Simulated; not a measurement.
Computed with an electronic-structure code (plane waves, PAW, 420 eV cutoff): PBE, scalar-relativistic, no spin polarisation, 6×6×6 k-mesh, Gaussian smearing of 0.05 eV. The datasets are the program's generated set soft_2.

A crystal of composition XPO4, relaxed at this level of theory, gives this pattern between 10° and 80°.

Cu Kα1 powder pattern (kinematic, no thermal factors).
```tsv
2θ (°)	relative intensity
19.62	66
25.87	100
32.68	31
35.12	69
36.91	23
39.84	3
42.14	23
47.31	15
50.11	23
51.87	57
53.19	15
54.71	11
57.24	8
60.07	14
61.47	4
61.83	3
65.35	16
67.83	3
68.17	11
70.08	10
73.91	5
74.24	11
76.09	3
77.49	15
78.56	4
```

Problem. Which lattice and cell does the pattern come from?

Solution. Tetragonal, space group I4_1/amd (No. 141), a = 6.882 Å, b = 6.882 Å, c = 5.997 Å, α = 90.00°, β = 90.00°, γ = 90.00°. The line positions fix the lattice at most, not the space group, and lines under 1 % of the strongest aren't listed; this is the group of the computed cell.

The calculation on XPO4, where X is one element, gave:

| Quantity | Value |
| --- | --- |
| Band gap | 5.83 eV |
| Smallest direct gap | 5.83 eV |
| f electrons (orthogonalised atomic orbitals) | X 14.00 |
| Formation energy from the elements (0 K, uncorrected) | -2.96 eV/atom |
| Bulk modulus (Birch–Murnaghan) | 134 GPa |
| Shear modulus (Hill) | 67 GPa |
| Young's modulus | 174 GPa |
| Poisson's ratio | 0.29 |
| Elastically stable | yes |

Sites: P on 4b, X on 4a, O on 16h.

Problem. Which element is X?
A. Lu
B. Tm
C. Yb
D. Hf

Solution. A. X is Lu, so the compound is LuPO4.

The start was a prototype's sites filled with these elements; the Crystallography Open Database holds the compound in this structure.

Semilocal functionals underestimate band gaps, commonly by a third or more. No spin–orbit coupling, a notable omission for heavy elements.

Wall time of the runs with 12 atoms in the input, where recorded: PBE fixed-volume relaxation (7 runs), 23 to 41 s each; PBE single point, 31 s; PBE elastic-constant run, 7.9 min. They ran on 4 threads of Arm Neoverse V2. Launch command: `dft run input.yaml --threads 4 --pin off --max-ram 8192MiB --backend cpu --events-out ev --progress --plain --runs-dir out`. The times give a sense of scale, and aren't a controlled comparison. The hosts were shared, so the times are rough. The program was a development build.
